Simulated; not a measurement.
An input:

```yaml
crystal:
  lattice:
    - [7.0409427952, 0.0, 0.0]
    - [0.0, 7.0409427952, 0.0]
    - [0.0, 0.0, 7.0409427952]
  atoms:
    - { symbol: Ca, position: [0.0, 0.0, 0.0] }
    - { symbol: Ca, position: [0.5, 0.5, 0.5] }
    - { symbol: Ca, position: [0.25, 0.0, 0.5] }
    - { symbol: Ca, position: [0.75, 0.0, 0.5] }
    - { symbol: Ca, position: [0.5, 0.25, 0.0] }
    - { symbol: Ca, position: [0.5, 0.75, 0.0] }
    - { symbol: Ca, position: [0.0, 0.5, 0.25] }
    - { symbol: Ca, position: [0.0, 0.5, 0.75] }
hamiltonian:
  xc: rpbe
  pseudopotentials:
    kind: paw
    paw:
      Ca: "pseudopotentials/Ca.paw"
basis:
  ecutwfc: 420
  fft_grid_basis: typed
kpoints:
  mp_grid: { grid: [4, 4, 4], shift: [0, 0, 0] }
magnetization:
  spin_polarized: false
scf:
  occupations: { method: fermi_dirac, width: 0.1 }
relax:
  max_steps: 60
  f_tol: 0.01
  cell: {}
```

Terminal output

```
Engine: dft, x86_64-unknown-linux-gnu
Pseudopotentials: kind: paw
Pseudopotential: Ca, paw, valence charge 10, recommended cutoff 420 eV (normal) 
Functional definition: RPBE
  parameter kappa = 0.804
  parameter beta = 0.06672455060314922
  exchange = rpbe_x(kappa = kappa, mu = beta*pi^2/3)
  correlation = pbe_c(beta = beta)
Crystal: 8 atoms, lattice volume = 349.054 Å³
Basis set: ecut = 420 eV, 6859 PW (Γ), exchange–correlation on 96×96×96 points (8 copies of the dense FFT grid, shifted against one another)
Bands: 48, of which v1, the nominal top of the filled ones, is band 40 counted from 1 (39 counted from 0)
Symmetry: 48 space group operations
Space group: Pm-3n (ITA 223), of the structure as read, at distance tolerance 7.0e-5 Å
k-points: 10 of 64
Non-local potential: Ca, projectors of the file, l = 0: 3, l = 1: 2, l = 2: 2
PAW form: soft (Blöchl's): semilocal exchange-correlation on the pseudo side does not see the compensation charge
PAW frozen core: Ca, regenerated for the run's functional, and the local potential with it (the file was generated under x = pbe(κ = 0.804, μ = 0.2195149727645171), c = pbe(β = 0.06672455060314922))
PAW one-centre angular grid: Ca, 110 points (default); XC on 64 Gauss nodes
Initial density: superposition of atomic densities (neutral atoms: chi_scale 0, normalization atom), corrected by the library's trained network
Initial wavefunctions: pseudopotential atomic-orbital guess
Functional: x = rpbe, c = pbe(β = 0.06672455060314922)
SCF iter   1: F=—  HF=-14569.522774 eV  |F-HF|=—  |Δ(HF+E_count)|=         —  Δρ=1.79e-3  dr2=1.47e-2  ethr=1.77e-3  ⟨swp⟩=13.6  Hψ=5612  notcnv=0
automatic band count: the SCF goes on with 56 bands, as 48 were too few: the levels above may hold too much charge
SCF iter   2: F=—  HF=-14569.531989 eV  |F-HF|=—  |Δ(HF+E_count)|=   9.22e-3  Δρ=1.11e-3  dr2=6.24e-3  ethr=1.84e-5  ⟨swp⟩=1.9  Hψ=697  notcnv=0
SCF iter   3: F=—  HF=-14569.533175 eV  |F-HF|=—  |Δ(HF+E_count)|=   1.19e-3  Δρ=2.64e-4  dr2=5.73e-4  ethr=7.80e-6  ⟨swp⟩=2.0  Hψ=619  notcnv=0
SCF iter   4: F=—  HF=-14569.533085 eV  |F-HF|=—  |Δ(HF+E_count)|=   9.03e-5  Δρ=1.13e-4  dr2=4.50e-5  ethr=7.16e-7  ⟨swp⟩=2.3  Hψ=915  notcnv=0
SCF iter   5: F=—  HF=-14569.533037 eV  |F-HF|=—  |Δ(HF+E_count)|=   4.75e-5  Δρ=1.87e-5  dr2=1.72e-6  ethr=5.62e-8  ⟨swp⟩=2.1  Hψ=681  notcnv=0
SCF iter   6: F=—  HF=-14569.533037 eV  |F-HF|=—  |Δ(HF+E_count)|=   1.05e-7  Δρ=6.49e-6  dr2=2.73e-7  ethr=2.16e-9  ⟨swp⟩=3.0  Hψ=1083  notcnv=0
SCF iter   7: F=-14569.533037 eV  HF=-14569.533037 eV  |F-HF|=5.62e-9  |Δ(HF+E_count)|=   7.75e-9  Δρ=2.41e-6  dr2=4.43e-8  ethr=1.25e-10  ⟨swp⟩=4.0  Hψ=1419  notcnv=0
...
SCF iter   3: F=—  HF=-14569.546898 eV  |F-HF|=—  |Δ(HF+E_count)|=   5.10e-7  Δρ=1.32e-6  dr2=4.08e-9  ethr=1.62e-10  ⟨swp⟩=3.0  Hψ=995  notcnv=0
SCF iter   4: F=—  HF=-14569.546898 eV  |F-HF|=—  |Δ(HF+E_count)|=  6.84e-10  Δρ=8.16e-7  dr2=1.74e-9  ethr=5.11e-12  ⟨swp⟩=1.8  Hψ=613  notcnv=0
SCF iter   5: F=—  HF=-14569.546898 eV  |F-HF|=—  |Δ(HF+E_count)|=  2.44e-10  Δρ=2.37e-7  dr2=1.19e-10  ethr=2.17e-12  ⟨swp⟩=3.0  Hψ=1019  notcnv=0
SCF iter   6: F=-14569.546898 eV  HF=-14569.546898 eV  |F-HF|=5.46e-12  |Δ(HF+E_count)|=  3.27e-11  Δρ=4.70e-8  dr2=5.81e-12  ethr=1.00e-12  ⟨swp⟩=4.0  Hψ=1521  notcnv=0
SCF 4 converged in 6 iterations: F = -14569.546898 eV  dr2 = 5.81e-12
relax step   4: F+E_penalty+E_count = -14569.54689803 eV  Δ(F+E_penalty+E_count) = -5.479e-4 eV  max|allowed force component| = 6.492e-18 eV/Å  Δτ_max = 0.0000 Å  P = +0.007 GPa  Ω = 358.856 Å³  stress off target by 7.47e-3 GPa  SCF on the basis re-selected at this cell (its energy is not comparable with the rows above)  (6 SCF iters)
basis re-selected at this cell: Δ(F+E_penalty+E_count) = -5.479e-4 eV, ΔP = +0.000 GPa vs the last step (what re-selecting the basis moved, of the pressure what is left beyond the Pulay correction that the steps carried, after the strain that the cell walked since its last selection, with what the two solves' SCF thresholds leave and, on support functions, any second-order correction that the steps lacked; it is no measure of the basis error at this ecutwfc). This SCF's stress stands 7.47e-3 GPa from its target on what of the cell is left free (relax.cell.stress_tol is 5.00e-2 GPa) and its largest allowed force component is 6.49e-18 eV/Å (relax.f_tol is 1.00e-2 eV/Å): within both
SCF converged after 6 iterations
Free energy (F): -14569.546898 eV
Harris-Foulkes:  -14569.546898 eV  (|F-HF|=5.46e-12)
Internal energy: -14569.256606 eV  (E = F + TS)
E sigma→0 (E₀):  -14569.401752 eV
Entropy (-TS):   -0.290292 eV (-36.286 meV/atom)
Fermi energy:    4.680642 eV
--- Per-component energies (eV) ---
  E_band       = -1440.083072
  E_kinetic    = 2202.456818
  E_local      = -6950.306813  (includes V_loc(G=0)·N_el)
  E_nonlocal   = 499.980601
  E_hartree    = 2336.654222
  E_xc         = -1090.905757
  E_vxc        = -1354.728279  (∫ρ·V_xc dr)
  E_paw        = -6895.247112  (= ΣΔE_a)
  E_vpaw       = -510.793825  (= ΣTr[D̂ρ^β])
  E_aug_tail   = -0.000052  (compensation charges beyond the density's cutoff)
  E_ewald      = -4671.478581
  E_core_change = -0.409932  (= ΣΔE_core)
  E_smearing   = -0.290292  (= −TS)
  E_closure    = -0.000000  (closes the sum)
  Σ components = -14569.546898   (vs F -14569.546898, Δ=0.00e0)
--- Forces (eV/Å), atoms counted from 1 ---
  atom   1  Ca    -0.00000000     0.00000000     0.00000000
  atom   2  Ca    -0.00000000     0.00000000     0.00000000
  atom   3  Ca     0.00000000     0.00000000     0.00000000
  atom   4  Ca    -0.00000000    -0.00000000    -0.00000000
  atom   5  Ca     0.00000000     0.00000000     0.00000000
  atom   6  Ca    -0.00000000    -0.00000000    -0.00000000
  atom   7  Ca     0.00000000    -0.00000000    -0.00000000
  atom   8  Ca    -0.00000000     0.00000000     0.00000000
  max |Σ_I F_I| component: 5.67e-18 eV/Å
--- Stress (GPa, compression-positive) ---
        0.007466       0.000000       0.000000
        0.000000       0.007466      -0.000000
        0.000000      -0.000000       0.007466
  P = ⅓ Tr σ = 0.0075 GPa (0.075 kbar)
--- Relaxed structure (3 steps of the walk, 3 accepted, 1 SCFs on fresh bases) ---
  F+E_penalty+E_count = -14569.54689803 eV   max|allowed force component| = 6.492e-18 eV/Å   (the final SCF, on the basis selected at the relaxed cell)
  cell:  # Å, volume = 358.8561 Å³
    - [7.10624414938307, -5.095689644524561e-34, 9.62964972193618e-34]
    - [-2.5638942384655077e-33, 7.10624414938307, 3.209883240645393e-34]
    - [6.419766481290786e-34, 3.209883240645393e-34, 7.10624414938307]
  atoms:
    - { symbol: Ca, position: [-2.7994389171895303e-35, 4.630115257438158e-37, 5.093126783181969e-36] }
    - { symbol: Ca, position: [0.5, 0.5, 0.5] }
    - { symbol: Ca, position: [0.25, 1.6134170858611417e-35, 0.5] }
    - { symbol: Ca, position: [0.75, 2.2402634591758445e-35, 0.5] }
    - { symbol: Ca, position: [0.5, 0.25, -1.1753369499650764e-36] }
    - { symbol: Ca, position: [0.5, 0.75, -4.8794291559155906e-36] }
    - { symbol: Ca, position: [7.116130987970336e-35, 0.5, 0.25] }
    - { symbol: Ca, position: [2.1013600014527028e-35, 0.5, 0.75] }
```

Launched by

```sh
dft run input.yaml --threads 4 --pin off --max-ram 8192MiB --backend cpu --events-out ev --progress --plain --runs-dir out
```

On 4 threads of Intel(R) Xeon(R) Platinum 8559C (Emerald Rapids) (shared host) this took about 7 s of wall time and 26 s of CPU time, with 0.82 GiB at the peak.
